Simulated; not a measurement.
# O started midway between two neighbours in cubic perovskite BaZrO3, 41 atoms, charge 0

All numbers come from an electronic-structure code (PAW, plane waves, no spin–orbit coupling) at the single k point (¼, ¼, ¼) without its symmetry partners. The atoms were relaxed with PBEsol in a fixed cell; other functionals are single points on those atoms unless said otherwise. The valence top and gap of the host come from its small cell on a dense mesh, with the band extrema sought between the mesh points, lined up by the mean potential, PBEsol gap 3.17 eV, r²SCAN gap 3.78 eV.

Cell: a = 8.362 Å, b = 8.362 Å, c = 8.362 Å, α = 90.00°, β = 90.00°, γ = 90.00°.

Nearest atoms after relaxation, from the placed atom (for vacancies from the middle of the vacant sites): O at 1.45 Å, Zr at 2.24 Å, Zr at 2.24 Å, Ba at 2.63 Å, Ba at 2.63 Å, O at 2.66 Å, O at 2.67 Å, O at 2.97 Å.

Chemical potentials μ are those of reference phases of the elements at zero temperature by the same functional (the usual solids, diamond for C, grey Sn, and the molecules H2, N2, O2, F2, Cl2, Br2 and S8).

| functional | E(defect) − E(host) − Σ nμ + q·E_VBM (eV) | monopole (eV) | alignment (eV) | formation energy at E_F = VBM (eV) | moment (μB) | wall time, shared host |
| --- | --- | --- | --- | --- | --- | --- |
| PBEsol | 0.74 | 0.00 | 0.00 | 0.74 | 0 (no spin) | 43 s on 8 threads of Neoverse-V1 (relaxation) |
| r²SCAN | 1.10 | 0.00 | 0.00 | 1.10 | 0 (no spin) | 21 s on 8 threads of Neoverse-V1 |

r²SCAN one-electron levels near the gap (the ten most localised at most), from the host's valence top:

```
level (eV)  spin  filling  atoms sharing it  element of the atom with most weight
     -0.27  both     2.00              11.8                                     O
     -0.21  both     2.00              14.2                                spread
     -0.15  both     2.00              21.0                                spread
     -0.12  both     2.00              17.3                                spread
      0.12  both     2.00               6.4                                     O
```

All elements are taken at their own reference at once; growth conditions shift these energies, within the limits that competing phases set.

The ideal cubic host may itself distort, and that gain is in these energies.

One k point and a cell of this size can leave errors of several tenths of an eV in such numbers.
